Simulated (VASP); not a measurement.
# Settings for CdSe: band structure

CdSe, F-43m (no. 216), 2 atoms in the cell. R2SCAN; PAW potentials Cd, Se (PBE set). VASP 6.6.1.

Wanted: band energies at the path's corners within 0.02 eV; smallest gap over path and mesh within 0.01 eV.

What the run is for: bands; Route: KPOINTS_OPT.

Band energies at the path's corners: the two highest filled and two next bands alone, counted from the valence top.

POSCAR:
```
CdSe
1.0
    0.0000000000      3.0702711986      3.0702711986
    3.0702711986      0.0000000000      3.0702711986
    3.0702711986      3.0702711986      0.0000000000
Cd Se
1 1
Direct
    0.0000000000      0.0000000000      0.0000000000
    0.2500000000      0.2500000000      0.2500000000
```

The series start from Plane-wave cutoff (eV): 320; k-point mesh: 5 × 5 × 5; Electronic threshold (eV): 1e-6; Precision mode (PREC): Accurate; Bands in all (NBANDS): 21; Aspherical gradient terms in the spheres (LASPH): yes. Each series keeps the choices made before it, and each single choice may use up half of a tolerance.

## Plane-wave cutoff (eV)

| Plane-wave cutoff (eV) | Band energies at the path's corners, largest deviation (eV) | Smallest gap over path and mesh (eV) |
|---|---|---|
| 220 | 0.013 | 1.008 |
| 280 | 0.007 | 1.011 |
| 320 | 0.007 | 1.011 |
| 360 | 0.004 | 1.014 |
| 440 | 0.000 | 1.017 |
| 550 (reference) | 0.000 | 1.018 |

Chosen: 360, the loosest value from which every tighter one stays within half of the tolerance.

## k-point mesh

| k-point mesh | Band energies at the path's corners, largest deviation (eV) | Smallest gap over path and mesh (eV) |
|---|---|---|
| 2 × 2 × 2 | 0.245 | 0.848 |
| 3 × 3 × 3 | 0.065 | 0.974 |
| 4 × 4 × 4 | 0.019 | 1.005 |
| 5 × 5 × 5 | 0.006 | 1.014 |
| 6 × 6 × 6 | 0.002 | 1.016 |
| 8 × 8 × 8 (reference) | 0.000 | 1.018 |

Chosen: 5 × 5 × 5.

## Electronic threshold (eV)

| Electronic threshold (eV) | Band energies at the path's corners, largest deviation (eV) | Smallest gap over path and mesh (eV) |
|---|---|---|
| 0.001 | 0.001 | 1.014 |
| 0.0001 | 0.000 | 1.013 |
| 1e-5 | 0.000 | 1.013 |
| 1e-6 | 0.000 | 1.014 |
| 1e-7 (reference) | 0.000 | 1.014 |

Chosen: 0.001.

## All choices together

| Input | Band energies at the path's corners, largest deviation (eV) | Smallest gap over path and mesh (eV) |
|---|---|---|
| the program's defaults (naive) | 0.027 | 0.997 |
| chosen settings | 0.008 | 1.014 |
| reference settings throughout | 0.000 | 1.022 |

The chosen settings stay within the tolerance of the reference run, but the reference itself isn't shown to be converged in: Bands in all (NBANDS).

## The input

INCAR:
```
SYSTEM = CdSe
  METAGGA = R2SCAN
  ISMEAR = 0
  SIGMA = 0.03
  LWAVE = .FALSE.
  LCHARG = .FALSE.
  NBANDS = 21
  PREC = Accurate
  LASPH = .TRUE.
  LREAL = .FALSE.
  ALGO = Normal
  EDIFF = 0.001
  NELM = 120
  GGA_COMPAT = .FALSE.
  ENCUT = 360
  EFERMI = MIDGAP
  LMIXTAU = .TRUE.
```

KPOINTS:
```
Automatic mesh
0
Gamma
  5 5 5
  0 0 0
```

KPOINTS_OPT:
```
path GXWKGLUWLK,UX
5
line-mode
reciprocal
 0.0000000000  0.0000000000  0.0000000000  G
 0.5000000000  0.0000000000  0.5000000000  X

 0.5000000000  0.0000000000  0.5000000000  X
 0.5000000000  0.2500000000  0.7500000000  W

 0.5000000000  0.2500000000  0.7500000000  W
 0.3750000000  0.3750000000  0.7500000000  K

 0.3750000000  0.3750000000  0.7500000000  K
 0.0000000000  0.0000000000  0.0000000000  G

 0.0000000000  0.0000000000  0.0000000000  G
 0.5000000000  0.5000000000  0.5000000000  L

 0.5000000000  0.5000000000  0.5000000000  L
 0.6250000000  0.2500000000  0.6250000000  U

 0.6250000000  0.2500000000  0.6250000000  U
 0.5000000000  0.2500000000  0.7500000000  W

 0.5000000000  0.2500000000  0.7500000000  W
 0.5000000000  0.5000000000  0.5000000000  L

 0.5000000000  0.5000000000  0.5000000000  L
 0.3750000000  0.3750000000  0.7500000000  K

 0.6250000000  0.2500000000  0.6250000000  U
 0.5000000000  0.0000000000  0.5000000000  X
```

Commands:
```
cat potpaw_PBE.64/Cd/POTCAR potpaw_PBE.64/Se/POTCAR > POTCAR
mpirun -np 1 vasp_std > vasp.out
```

Limits: r2SCAN gaps are mostly well below measured ones; 5 points a segment give these numbers, but are too few to draw the bands.

The chosen input took VASP 6.6.1 114 s on 1 core (Intel Xeon Platinum 8259CL @ 2.50GHz (Skylake/Cascade Lake)), a shared host.

## An input that fails: damping step far too long

It ends without the result that was asked for.

Changes against the starting input:
```
- ALGO = Normal
- NELM = 120
+ ALGO = Damped
+ NELM = 54
+ TIME = 4.0
```
